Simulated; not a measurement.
# Calculated electrostatic potentials at the F nuclei for LiInF4

Cell: a structure deposited in the COD, ions relaxed with PBE at fixed cell.

Space group Pbcn (No. 60); a = 4.7520, b = 11.7210, c = 4.9710 Å.

```csv
site,Wyckoff,site symmetry,x,y,z
Li,4c,.2.,0.0000,0.0556,0.2500
In,4c,.2.,0.0000,0.3329,0.2500
F9,8d,1,0.2640,0.4450,0.4342
F17,8d,1,0.2283,0.1906,0.4127
```

One atom of each set is listed.

Level of theory: DFT, PBE, plane waves and PAW, with spin–orbit coupling, 420 eV cutoff, Γ-centred 5×2×4 k-points, Fermi–Dirac smearing 0.02 eV.

The potential at a nucleus is that of all electrons and the other nuclei. A higher potential binds the core electrons more strongly, so differences between sites of one element are the initial-state part of core-level shifts.

Question: Rank the F sites by the potential at the nucleus, lowest first, and give each against the lowest.
A. F17: 1 Li at 2.08 Å, 2 In at 2.13–2.15 Å
B. F9: 2 Li at 1.93–1.94 Å, 1 In at 2.03 Å; also 1 In at 3.29 Å

Answer: B (0.00 V), A (0.70 V).

The run behind this (24 atoms in its input) took 9.6 min on one thread of Arm Neoverse V2. The command was `dft run input.yaml --threads 1 --pin off --max-ram 3072MiB --backend cpu --events-out ev --progress --plain --runs-dir out`. The host was shared with other jobs. The program was a development build.
